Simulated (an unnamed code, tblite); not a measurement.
BP: GFN1-xTB, run from Python

These are simulated results from tblite 0.8.0, not measurements. The cell was built from a prototype and was relaxed with r2SCAN in plane waves (unnamed code). It may be hypothetical. It is a single sheet, repeated along a and b, with vacuum along c. All runs are without spin polarisation.

The sheet's in-plane cell has a = 3.204 Å, b = 3.204 Å (γ = 120.0°), and its outermost atoms lie 0.00 Å apart along the normal. Around B lie 3 P at 1.85 Å; around P lie 3 B at 1.85 Å.

tblite solves periodic systems at the zone centre alone, so the script builds a cluster of 3×3×1 conventional cells (18 atoms), which folds in a coarse mesh of k points.

run.py reads:

```python
import json
from ase import Atoms
from ase.build import make_supercell
from ase.units import Bohr, GPa, Hartree
from tblite.interface import Calculator

atoms = Atoms(['B', 'P'],
              cell=[[3.2037641, 0.0, 0.0], [-1.60188205, 2.7745411, 0.0], [0.0, 0.0, 24.6]],
              scaled_positions=[[0.333333333, 0.666666667, 0.333333333], [0.666666667, 0.333333333, 0.333333333]],
              pbc=True)
cluster = make_supercell(atoms, [[3, 0, 0], [0, 3, 0], [0, 0, 1]])
calc = Calculator('GFN1-xTB', cluster.numbers, cluster.positions / Bohr, lattice=cluster.cell[:] / Bohr, periodic=cluster.pbc)
calc.set('temperature', 0.02 / Hartree)
calc.set('max-iter', 150)
res = calc.singlepoint()
levels = res.get('orbital-energies') * Hartree
nv = round(res.get('orbital-occupations').sum() / 2)
cells = len(cluster) // len(atoms)
out = {'energy_per_cell': res.get('energy') * Hartree / cells, 'homo': levels[nv - 1], 'lumo': levels[nv],
       'stress': (-res.get('virial') * Hartree / cluster.get_volume() / GPa).tolist(), 'charges': res.get('charges')[:len(atoms)].tolist(), 'electrons': 2 * nv / cells}
json.dump(out, open('results.json', 'w'))
for key, value in out.items():
    print(key, value)
```

Command: `python run.py`.

Output:

```
------------------------------------------------------------
  cycle        total energy    energy error   density error
------------------------------------------------------------
      1     -36.14782161035  -3.6553468E+01   6.5920744E-01
      2     -36.16039486837  -1.2573258E-02   4.0749479E-01
      3     -36.12321765837   3.7177210E-02   9.8878165E-02
      4     -36.16673982126  -4.3522163E-02   1.3195693E-03
      5     -36.16673830316   1.5180934E-06   1.2455112E-03
      6     -36.16673990085  -1.5976837E-06   1.1085217E-05
      7     -36.16673990134  -4.9511328E-10   2.7453838E-06
------------------------------------------------------------

energy_per_cell -109.34968007759329
homo -8.605604231177336
lumo -7.887428069092762
stress [[0.9645655081626154, -1.6352723293777315e-07, -1.3372785647890665e-16], [-1.6352723296772082e-07, 0.9645653009189079, -3.659109205050408e-16], [-1.3372785647890665e-16, -3.659109205050408e-16, 0.0003663777047508667]]
charges [0.10430980155529612, -0.10431108439131567]
electrons 8.0
```

The cycle table is in hartree for the whole cluster, and the lines after it are in eV (the energy for one cell). The printed stress is in GPa and positive in compression, and the pressure is its mean diagonal, here averaged over the vacuum too.

GFN1-xTB gives a gap of 0.72 eV. On the same cell, plane-wave PBE (unnamed code, 12×12×1 k points and the special points) gives a gap of 0.89 eV and r2SCAN a gap of 1.08 eV; on shared hosts these took about 11 and 30 core-seconds on the 2-atom cell. Semilocal gaps usually lie below measured ones. xTB was fitted to molecules, so gaps, charges and pressures of solids can be far off, and the gap also depends on the size of the cluster.

xTB was fitted mostly to molecules, and a small cluster samples few k points, so gaps, pressures and kinks along a curve can be far from a solid's.
